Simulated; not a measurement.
# LaZr4O3: from a guess to a relaxed structure

The calculation used DFT PBE, scalar-relativistic, plane waves, PAW. Cutoff 420 eV, Gaussian smearing, Γ-centred meshes. Cell and atoms relax first on a coarse mesh, the cell is then made exact in the group found at 0.06 to 0.08 Å, and last on a converged mesh; the steps can't lower the symmetry of their start. No spin polarisation.

The guess for LaZr4O3 was proposed by analogy with related compounds (I4/mmm, No. 139). Its size is a guess.

```xyz
8
Lattice="-1.7000 1.7000 10.4000 1.7000 -1.7000 10.4000 1.7000 1.7000 -10.4000" Properties=species:S:1:pos:R:3 pbc="T T T"
La    0.0000    0.0000    0.0000
Zr    0.0000    0.0000   12.5840
Zr    0.0000    0.0000    8.2160
Zr    0.0000    0.0000    4.1600
Zr    0.0000    0.0000   16.6400
O     0.0000    0.0000   10.4000
O     0.0000    0.0000    2.2880
O     0.0000    0.0000   18.5120
```

Formation energies are uncorrected and refer to the elements' standard structures at the same level (O₂ as a molecule).

Question: Where does the relaxation end?

Answer: The symmetry stays I4/mmm (No. 139). The volume per atom grows by 9.4 %, from 15.0 to 16.4 Å³. The shortest distance goes from 1.87 Å (Zr–O) to 2.24 Å (Zr–O). The ratio c/a of the conventional cell changes by a factor of 1.11. Conventional cell: a = 3.388 Å, c = 22.918 Å. Around La lie 6 O at 2.40–2.49 Å, 4 La at 3.39 Å and 8 Zr at 3.52 Å; around Zr on its first site lie 4 O at 2.40 Å, 1 O at 2.58 Å, 8 Zr at 3.22–3.39 Å and 4 La at 3.52 Å; around Zr on its second site lie 1 O at 2.24 Å and 8 Zr at 3.11–3.22 Å; around O on a site of symmetry 4/mmm lie 4 La at 2.40 Å and 2 Zr at 2.58 Å; O on a site of symmetry 4mm is surrounded by 1 Zr at 2.24 Å, 4 Zr at 2.40 Å and 1 La at 2.49 Å.

```cif
data_structure
_symmetry_space_group_name_H-M 'I4/mmm'
_symmetry_Int_Tables_number 139
_cell_length_a 3.3885
_cell_length_b 3.3885
_cell_length_c 22.9185
_cell_angle_alpha 90.000
_cell_angle_beta 90.000
_cell_angle_gamma 90.000
_cell_volume 263.14
loop_
_atom_site_label
_atom_site_type_symbol
_atom_site_symmetry_multiplicity
_atom_site_Wyckoff_symbol
_atom_site_fract_x
_atom_site_fract_y
_atom_site_fract_z
_atom_site_occupancy
La1 La 2 a 0.00000 0.00000 0.00000 1
Zr1 Zr 4 e 0.50000 0.50000 0.11270 1
Zr2 Zr 4 e 0.00000 0.00000 0.20671 1
O1 O 2 b 0.50000 0.50000 0.00000 1
O2 O 4 e 0.00000 0.00000 0.10876 1
```

Question: How does it come out in energy, and is it a metal?

Answer: The formation energy is −1.82 eV/atom and the gap on the 12×12×12 mesh of the 8-atom cell is 0 eV (a metal).

The last run used Gaussian smearing of 0.10 eV. An odd number of electrons in the primitive cell allows no gap without spin; a larger cell or a magnetic state could open one. A structure relaxed within its symmetry needn't be a true minimum. Another cell of the same search, in P-3m1, lies 121 meV/atom lower, so this cell isn't the stable form at this level.

Wall-clock times with 8 atoms in the input, where recorded: PBE single point, 54 s; PBE cell relaxation (3 runs), 82 s to 3.3 min each. They ran on one thread of Intel Xeon 6975P-C (Granite Rapids). Launch command: `dft run input.yaml --threads 1 --pin off --max-ram 2560MiB --backend cpu --events-out ev --progress --plain --runs-dir out`. The times give a sense of scale, and aren't a controlled comparison. The hosts were shared, and the program was a development build.
